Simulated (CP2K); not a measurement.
**PBE/SZV on ZnO: a test of settings**

Which settings matter? One reference run, then one change at a time; some changes are unwise on purpose.

Program: CP2K 2026.2. Level of theory: PBE/SZV, atoms fixed, no spin polarisation. These are calculated values, not measurements.

### Step 1. The structure to begin with

Symmetry: P6_3/mmc, No. 194, hexagonal system. The conventional cell has a = 2.977 Å, b = 2.977 Å, c = 5.126 Å, α = 90.00°, β = 90.00°, γ = 120.00°. Zn (site symmetry -3m) is surrounded by 6 O at 2.14 Å. O (site symmetry -6m2) has 6 Zn at 2.14 Å as nearest neighbours.

Structure file:

```cif
data_structure
_symmetry_space_group_name_H-M 'P 1'
_symmetry_Int_Tables_number 1
_cell_length_a 2.9769
_cell_length_b 2.9769
_cell_length_c 5.1256
_cell_angle_alpha 90.000
_cell_angle_beta 90.000
_cell_angle_gamma 120.000
_cell_volume 39.34
loop_
_atom_site_label
_atom_site_type_symbol
_atom_site_fract_x
_atom_site_fract_y
_atom_site_fract_z
_atom_site_occupancy
Zn1 Zn 0.00000 0.00000 0.00000 1
Zn2 Zn 0.00000 0.00000 0.50000 1
O1 O 0.33333 0.66667 0.25000 1
O2 O 0.66667 0.33333 0.75000 1
```

The structure type (NiAs) is imposed and need not be the compound's stable one.

### Step 2. The reference run

A small atomic basis brings errors of its own in gap and pressure, and the grid adds noise to the pressure.

File run.inp:

```
&GLOBAL
 PROJECT run
 RUN_TYPE ENERGY_FORCE
 PRINT_LEVEL LOW
&END GLOBAL
&FORCE_EVAL
 METHOD QS
 STRESS_TENSOR ANALYTICAL
 &DFT
  BASIS_SET_FILE_NAME BASIS_MOLOPT
  POTENTIAL_FILE_NAME GTH_POTENTIALS
  &QS
   EXTRAPOLATION USE_GUESS
  &END QS
  &MGRID
   CUTOFF 500
   REL_CUTOFF 50
  &END MGRID
  &XC
   &XC_FUNCTIONAL PBE
   &END XC_FUNCTIONAL
  &END XC
  &KPOINTS
   SCHEME MONKHORST-PACK 5 5 5
   SYMMETRY F
   FULL_GRID F
  &END KPOINTS
  &SCF
   ADDED_MOS 10
   EPS_SCF 1e-6
   MAX_SCF 80
   &DIAGONALIZATION
   &END DIAGONALIZATION
   &MIXING
    METHOD BROYDEN_MIXING
    ALPHA 0.3
   &END MIXING
   &SMEAR
    METHOD FERMI_DIRAC
    ELECTRONIC_TEMPERATURE [K] 232
   &END SMEAR
   &PRINT
    &ITERATION_INFO
    &END ITERATION_INFO
   &END PRINT
  &END SCF
  &PRINT
   &BAND_STRUCTURE
    FILE_NAME bands.bs
    ADDED_MOS 6
    &KPOINT_SET
     UNITS B_VECTOR
     SPECIAL_POINT 0.00000000 0.00000000 0.00000000
     NPOINTS 0
    &END KPOINT_SET
    &KPOINT_SET
     UNITS B_VECTOR
     SPECIAL_POINT 0.50000000 0.00000000 0.00000000
     NPOINTS 0
    &END KPOINT_SET
    &KPOINT_SET
     UNITS B_VECTOR
     SPECIAL_POINT 0.33333333 0.33333333 0.00000000
     NPOINTS 0
    &END KPOINT_SET
    &KPOINT_SET
     UNITS B_VECTOR
     SPECIAL_POINT 0.00000000 0.00000000 0.50000000
     NPOINTS 0
    &END KPOINT_SET
    &KPOINT_SET
     UNITS B_VECTOR
     SPECIAL_POINT 0.50000000 0.00000000 0.50000000
     NPOINTS 0
    &END KPOINT_SET
    &KPOINT_SET
     UNITS B_VECTOR
     SPECIAL_POINT 0.33333333 0.33333333 0.50000000
     NPOINTS 0
    &END KPOINT_SET
   &END BAND_STRUCTURE
  &END PRINT
 &END DFT
 &SUBSYS
  &CELL
   A 2.97686054 0.00000000 0.00000000
   B -1.48843027 2.57803685 0.00000000
   C 0.00000000 0.00000000 5.12563417
  &END CELL
  &COORD
   SCALED
   Zn -0.00000000 -0.00000000 0.00000000
   Zn -0.00000000 -0.00000000 0.50000000
   O 0.33333333 0.66666667 0.25000000
   O 0.66666667 0.33333333 0.75000000
  &END COORD
  &KIND Zn
   BASIS_SET SZV-MOLOPT-SR-GTH
   POTENTIAL GTH-PBE
  &END KIND
  &KIND O
   BASIS_SET SZV-MOLOPT-SR-GTH
   POTENTIAL GTH-PBE
  &END KIND
 &END SUBSYS
 &PRINT
  &STRESS_TENSOR
  &END STRESS_TENSOR
  &FORCES
  &END FORCES
 &END PRINT
&END FORCE_EVAL
```

The run is started by

```bash
$ cp2k.psmp -i run.inp
```

Output (excerpt; [...] marks lines left out):

```text
[...]
 CP2K| version string:                                       CP2K version 2026.2
[...]
                             - Atoms:                                          4
[...]
                             - Spherical basis functions:                     26
[...]
 Number of electrons:                                                         36
[...]
     1 NoMix/Diag. 0.30E+00    0.4     1.84489960      -153.2440916473 -1.53E+02
[...]
    10 Broy./Diag. 0.30E+00    0.7     0.00000008      -153.0781074731 -6.76E-06
  *** SCF run converged in    10 steps ***
[...]
  Overlap energy of the core charge distribution:               0.00000000128986
  Self energy of the core charge distribution:               -242.35300245383482
  Core Hamiltonian energy:                                     76.05027847295692
  Hartree energy:                                              38.61716323889939
  Exchange-correlation energy:                                -25.39254670051075
  Electronic entropic energy:                                  -0.00000003186559
  Fermi energy:                                                 0.25409366653872
  Total energy:                                              -153.07810747306391
  Total energy (extrapolated to T->0):                       -153.07810745713113
[...]
 ENERGY| Total FORCE_EVAL ( QS ) energy [hartree]           -153.078105749766252
 FORCES| Atomic forces [hartree/bohr]
 FORCES|   Atom     x               y               z               |f|
 FORCES|      1  2.36056780E-13 -3.84788501E-08  2.82433657E-08   4.77316416E-08
 FORCES|      2 -2.41218303E-13  3.60911834E-08  2.96127722E-08   4.66850061E-08
 FORCES|      3  2.66643354E-07  1.07323328E-06 -2.60726241E-08   1.10616822E-06
 FORCES|      4 -2.66643401E-07 -1.07092160E-06 -3.25019893E-08   1.10409608E-06
 FORCES| Sum    -5.16741005E-14 -7.59825745E-11 -7.18475557E-10
 FORCES| Total atomic force                                       7.22482166E-10
 STRESS| Analytical stress tensor [bar]
 STRESS|                        x                   y                   z
 STRESS|      x        1.98795661476E+05  -2.80937437551E+01  -2.75489087348E-07
 STRESS|      y       -2.80937437551E+01   1.98737310263E+05   4.82330959361E-03
 STRESS|      z       -2.75489087348E-07   4.82330959361E-03   2.10344710710E+05
 STRESS| 1/3 Trace                                             2.02625894149E+05
 STRESS| Determinant                                           8.31032286563E+15
[...]
```

Run time: 8.3 s. Hardware: 2 threads of Arm Neoverse V1, shared host; peak memory 0.23 GiB.

Gap 0.37 eV; pressure 20.3 GPa.

### Step 3. Change: EPS_SCF = 1e-9

Edit run.inp of step 2 so:

```diff
@@ -29,3 +29,3 @@
    ADDED_MOS 10
-   EPS_SCF 1e-6
+   EPS_SCF 1e-9
    MAX_SCF 80
```

The run is started by

```bash
$ cp2k.psmp -i run.inp
```

Output (excerpt; [...] marks lines left out):

```text
[...]
 CP2K| version string:                                       CP2K version 2026.2
[...]
                             - Atoms:                                          4
[...]
                             - Spherical basis functions:                     26
[...]
 Number of electrons:                                                         36
[...]
     1 NoMix/Diag. 0.30E+00    0.4     1.84489960      -153.2440916473 -1.53E+02
[...]
    15 Broy./Diag. 0.30E+00    0.7     2.9947E-10      -153.0781057542  1.85E-08
  *** SCF run converged in    15 steps ***
[...]
  Overlap energy of the core charge distribution:               0.00000000128986
  Self energy of the core charge distribution:               -242.35300245383482
  Core Hamiltonian energy:                                     76.05027843118576
  Hartree energy:                                              38.61716449523163
  Exchange-correlation energy:                                -25.39254619623321
  Electronic entropic energy:                                  -0.00000003186600
  Fermi energy:                                                 0.25409362651438
  Total energy:                                              -153.07810575422678
  Total energy (extrapolated to T->0):                       -153.07810573829377
[...]
 ENERGY| Total FORCE_EVAL ( QS ) energy [hartree]           -153.078105749761335
 FORCES| Atomic forces [hartree/bohr]
 FORCES|   Atom     x               y               z               |f|
 FORCES|      1  2.34399322E-13 -3.84780839E-08  2.82501533E-08   4.77350406E-08
 FORCES|      2 -2.34864172E-13  3.60920036E-08  2.96195637E-08   4.66899483E-08
 FORCES|      3  2.66645809E-07  1.07327574E-06 -2.60788842E-08   1.10621015E-06
 FORCES|      4 -2.66645858E-07 -1.07096565E-06 -3.25094258E-08   1.10413962E-06
 FORCES| Sum    -4.90781476E-14 -7.59948086E-11 -7.18592965E-10
 FORCES| Total atomic force                                       7.22600210E-10
[...]
```

Run time: 12 s. Hardware: 2 threads of Arm Neoverse V1, shared host; peak memory 0.23 GiB.

Against the reference run the gap moves by 0.00 eV and the energy by 0.0 meV/atom.

### Step 4. Change: CUTOFF = 120

Edit run.inp of step 3 so:

```diff
@@ -15,3 +15,3 @@
   &MGRID
-   CUTOFF 500
+   CUTOFF 120
    REL_CUTOFF 50
@@ -29,3 +29,3 @@
    ADDED_MOS 10
-   EPS_SCF 1e-9
+   EPS_SCF 1e-6
    MAX_SCF 80
```

The run is started by

```bash
$ cp2k.psmp -i run.inp
```

Output (excerpt; [...] marks lines left out):

```text
[...]
 CP2K| version string:                                       CP2K version 2026.2
[...]
                             - Atoms:                                          4
[...]
                             - Spherical basis functions:                     26
[...]
 Number of electrons:                                                         36
[...]
     1 NoMix/Diag. 0.30E+00    0.4     1.84333620      -153.2867261357 -1.53E+02
[...]
    10 Broy./Diag. 0.30E+00    0.5     0.00000009      -153.1200026884 -6.99E-06
  *** SCF run converged in    10 steps ***
[...]
  Overlap energy of the core charge distribution:               0.00000000128986
  Self energy of the core charge distribution:               -242.35300245383482
  Core Hamiltonian energy:                                     76.02686029631755
  Hartree energy:                                              38.61392425962699
  Exchange-correlation energy:                                -25.40778473831165
  Electronic entropic energy:                                  -0.00000005345062
  Fermi energy:                                                 0.25185790358581
  Total energy:                                              -153.12000268836090
  Total energy (extrapolated to T->0):                       -153.12000266163560
[...]
 ENERGY| Total FORCE_EVAL ( QS ) energy [hartree]           -153.120000983950803
 FORCES| Atomic forces [hartree/bohr]
 FORCES|   Atom     x               y               z               |f|
 FORCES|      1  3.84049027E-10 -3.85677193E-08  2.79358158E-08   4.76237995E-08
 FORCES|      2 -3.85078979E-10  3.62049156E-08  2.92793866E-08   4.65642210E-08
 FORCES|      3  9.63644658E-04 -5.55141716E-04 -1.48264229E-08   1.11211211E-03
 FORCES|      4 -9.63644709E-04  5.55144145E-04 -2.48932556E-08   1.11211337E-03
 FORCES| Sum    -5.19556136E-11  6.59299341E-11  1.74955239E-08
 FORCES| Total atomic force                                       1.74957252E-08
[...]
```

Wall time 6.8 s (2 threads of Arm Neoverse V1, shared host); peak memory 0.17 GiB.

Against the reference run the gap moves by -0.04 eV and the energy by -285.0 meV/atom.

### Step 5. Change: XC_FUNCTIONAL = PADE

Edit run.inp of step 4 so:

```diff
@@ -15,3 +15,3 @@
   &MGRID
-   CUTOFF 120
+   CUTOFF 500
    REL_CUTOFF 50
@@ -19,3 +19,3 @@
   &XC
-   &XC_FUNCTIONAL PBE
+   &XC_FUNCTIONAL PADE
    &END XC_FUNCTIONAL
```

The run is started by

```bash
$ cp2k.psmp -i run.inp
```

Output (excerpt; [...] marks lines left out):

```text
[...]
 CP2K| version string:                                       CP2K version 2026.2
[...]
                             - Atoms:                                          4
[...]
                             - Spherical basis functions:                     26
[...]
 Number of electrons:                                                         36
[...]
     1 NoMix/Diag. 0.30E+00    0.4     1.80400201      -152.7262508115 -1.53E+02
[...]
    10 Broy./Diag. 0.30E+00    0.6     0.00000040      -152.5329089949 -2.24E-05
  *** SCF run converged in    10 steps ***
[...]
  Overlap energy of the core charge distribution:               0.00000000128986
  Self energy of the core charge distribution:               -242.35300245383482
  Core Hamiltonian energy:                                     75.75251860537769
  Hartree energy:                                              38.85284811504928
  Exchange-correlation energy:                                -24.78524420448325
  Electronic entropic energy:                                  -0.00002905861652
  Fermi energy:                                                 0.24600145787932
  Total energy:                                              -152.53290899486151
  Total energy (extrapolated to T->0):                       -152.53289446555326
[...]
 ENERGY| Total FORCE_EVAL ( QS ) energy [hartree]           -152.532904788872656
 FORCES| Atomic forces [hartree/bohr]
 FORCES|   Atom     x               y               z               |f|
 FORCES|      1  8.05164560E-15 -3.93395872E-08  2.93949569E-08   4.91087223E-08
 FORCES|      2 -6.66604976E-15  3.71315342E-08  3.07360693E-08   4.82022488E-08
 FORCES|      3 -2.68363279E-08  1.33700329E-06 -2.67859210E-08   1.33754083E-06
 FORCES|      4  2.68363348E-08 -1.33482683E-06 -3.35121147E-08   1.33551710E-06
 FORCES| Sum     8.29404690E-15 -3.15968410E-11 -1.67009546E-10
 FORCES| Total atomic force                                       1.69972200E-10
[...]
```

It took 8 s on 2 threads of Arm Neoverse V1, shared host; peak memory 0.23 GiB.

Totals of another method or basis aren't compared here.

### Step 6. Change: REL_CUTOFF = 80

Edit run.inp of step 5 so:

```diff
@@ -16,6 +16,6 @@
    CUTOFF 500
-   REL_CUTOFF 50
+   REL_CUTOFF 80
   &END MGRID
   &XC
-   &XC_FUNCTIONAL PADE
+   &XC_FUNCTIONAL PBE
    &END XC_FUNCTIONAL
```

The run is started by

```bash
$ cp2k.psmp -i run.inp
```

Output (excerpt; [...] marks lines left out):

```text
[...]
 CP2K| version string:                                       CP2K version 2026.2
[...]
                             - Atoms:                                          4
[...]
                             - Spherical basis functions:                     26
[...]
 Number of electrons:                                                         36
[...]
     1 NoMix/Diag. 0.30E+00    0.6     1.84489959      -153.2440915652 -1.53E+02
[...]
    10 Broy./Diag. 0.30E+00    0.9     0.00000008      -153.0781073730 -6.76E-06
  *** SCF run converged in    10 steps ***
[...]
  Overlap energy of the core charge distribution:               0.00000000128986
  Self energy of the core charge distribution:               -242.35300245383482
  Core Hamiltonian energy:                                     76.05027842386755
  Hartree energy:                                              38.61716336506237
  Exchange-correlation energy:                                -25.39254667750198
  Electronic entropic energy:                                  -0.00000003186586
  Fermi energy:                                                 0.25409368270074
  Total energy:                                              -153.07810737298183
  Total energy (extrapolated to T->0):                       -153.07810735704891
[...]
 ENERGY| Total FORCE_EVAL ( QS ) energy [hartree]           -153.078105649547808
 FORCES| Atomic forces [hartree/bohr]
 FORCES|   Atom     x               y               z               |f|
 FORCES|      1  2.26281554E-13 -3.84788519E-08  2.82435317E-08   4.77317413E-08
 FORCES|      2 -2.31180695E-13  3.60911860E-08  2.96129389E-08   4.66851138E-08
 FORCES|      3  2.96428805E-07  1.05603670E-06 -2.48573566E-08   1.09713328E-06
 FORCES|      4 -2.96428858E-07 -1.05372501E-06 -3.37172487E-08   1.09514534E-06
 FORCES| Sum    -5.83108578E-14 -7.59801866E-11 -7.18134716E-10
 FORCES| Total atomic force                                       7.22142965E-10
[...]
```

It took 11 s on 2 threads of Arm Neoverse V1, shared host; peak memory 0.23 GiB.

Against the reference run the gap moves by 0.00 eV and the energy by 0.0 meV/atom.

### Step 7. Change: KPOINTS = 3x3x3

Edit run.inp of step 6 so:

```diff
@@ -16,3 +16,3 @@
    CUTOFF 500
-   REL_CUTOFF 80
+   REL_CUTOFF 50
   &END MGRID
@@ -23,3 +23,3 @@
   &KPOINTS
-   SCHEME MONKHORST-PACK 5 5 5
+   SCHEME MONKHORST-PACK 3 3 3
    SYMMETRY F
```

The run is started by

```bash
$ cp2k.psmp -i run.inp
```

Output (excerpt; [...] marks lines left out):

```text
[...]
 CP2K| version string:                                       CP2K version 2026.2
[...]
                             - Atoms:                                          4
[...]
                             - Spherical basis functions:                     26
[...]
 Number of electrons:                                                         36
[...]
     1 NoMix/Diag. 0.30E+00    0.3     2.02473232      -153.2440916473 -1.53E+02
[...]
    10 Broy./Diag. 0.30E+00    0.5     0.00000007      -153.0713311248 -3.80E-06
  *** SCF run converged in    10 steps ***
[...]
  Overlap energy of the core charge distribution:               0.00000000128986
  Self energy of the core charge distribution:               -242.35300245383482
  Core Hamiltonian energy:                                     76.10929451512825
  Hartree energy:                                              38.57530459793042
  Exchange-correlation energy:                                -25.40292740259243
  Electronic entropic energy:                                  -0.00000038270010
  Fermi energy:                                                 0.25599418062003
  Total energy:                                              -153.07133112477084
  Total energy (extrapolated to T->0):                       -153.07133093342080
[...]
 ENERGY| Total FORCE_EVAL ( QS ) energy [hartree]           -153.071329015265803
 FORCES| Atomic forces [hartree/bohr]
 FORCES|   Atom     x               y               z               |f|
 FORCES|      1  3.36906760E-13 -1.34335301E-08  2.22781194E-08   2.60148868E-08
 FORCES|      2 -3.39094600E-13  1.08469510E-08  2.34211682E-08   2.58109951E-08
 FORCES|      3  2.65473067E-07  1.12653197E-06 -2.00593737E-08   1.15756322E-06
 FORCES|      4 -2.65473091E-07 -1.12403902E-06 -2.63943654E-08   1.15526462E-06
 FORCES| Sum    -2.61127470E-14 -9.36367595E-11 -7.54451518E-10
 FORCES| Total atomic force                                       7.60240052E-10
[...]
```

Wall time 7 s (2 threads of Arm Neoverse V1, shared host); peak memory 0.23 GiB.

Against the reference run the gap moves by -0.05 eV and the energy by +46.1 meV/atom.

### Step 8. Change: BASIS_SET = TZVP-MOLOPT-SR-GTH

Edit run.inp of step 7 so:

```diff
@@ -23,3 +23,3 @@
   &KPOINTS
-   SCHEME MONKHORST-PACK 3 3 3
+   SCHEME MONKHORST-PACK 5 5 5
    SYMMETRY F
@@ -97,3 +97,3 @@
   &KIND Zn
-   BASIS_SET SZV-MOLOPT-SR-GTH
+   BASIS_SET TZVP-MOLOPT-SR-GTH
    POTENTIAL GTH-PBE
@@ -101,3 +101,3 @@
   &KIND O
-   BASIS_SET SZV-MOLOPT-SR-GTH
+   BASIS_SET TZVP-MOLOPT-SR-GTH
    POTENTIAL GTH-PBE
```

The run is started by

```bash
$ cp2k.psmp -i run.inp
```

Output:

```text
[... start of the log left out ...]
 * /| |                                                                        *
 *******************************************************************************

 ===== Routine Calling Stack =====

            3 read_qs_kind
            2 create_qs_kind_set
            1 CP2K

Program received signal SIGABRT: Process abort signal.

Backtrace for this error:
#0  0x5481378df957 in ???
#1  0x548158194cac in __pthread_kill_implementation
#2  0x54815813bfb7 in raise
#3  0x548158125d37 in abort
#4  0x548137fb2d83 in ???
#5  0x548137fb4297 in ???
#6  0x548137f0551b in ???
#7  0x548137bec01b in ???
#8  0x548137bf4daf in ???
#9  0x548137cc7903 in ???
#10  0x548137b83803 in ???
#11  0x54813798546f in ???
#12  0x548138266783 in ???
#13  0x548138269d0b in ???
#14  0x548137980db3 in ???
#15  0x54813797ef13 in ???
#16  0x548158126573 in __libc_start_call_main
#17  0x548158126657 in __libc_start_main_impl
#18  0x54813797f06f in ???
#19  0xffffffffffffffff in ???
```

It took 0.28 s on 2 threads of Arm Neoverse V1, shared host; peak memory 0.13 GiB.

The program refused the job.

### Step 9. Results

| change | ends | gap (eV) | energy (meV/atom) | pressure (GPa) | time |
| --- | --- | --- | --- | --- | --- |
| none | converged | 0.37 | 0 | 20.3 | 8.3 s |
| EPS_SCF = 1e-9 | converged | 0.00 | 0.0 | 0.0 | 12 s |
| CUTOFF = 120 | converged | -0.04 | -285.0 | +9.5 | 6.8 s |
| XC_FUNCTIONAL = PADE | converged | -0.37 | – | -9.9 | 8 s |
| REL_CUTOFF = 80 | converged | 0.00 | 0.0 | 0.0 | 11 s |
| KPOINTS = 3x3x3 | converged | -0.05 | +46.1 | -0.1 | 7 s |
| BASIS_SET = TZVP-MOLOPT-SR-GTH | refused | – | – | – | 0.28 s |

The first row holds values, the others changes from it. Keys are the program's: temperature in eV (tblite) or K (CP2K), cutoffs in Ry, CUTOFP in Å. Among the numerical settings, CUTOFF = 120 moves the energy most (-285.0 meV/atom). 1 of the 6 changes gave no result. The changed runs test settings; they are no properties of the crystal.
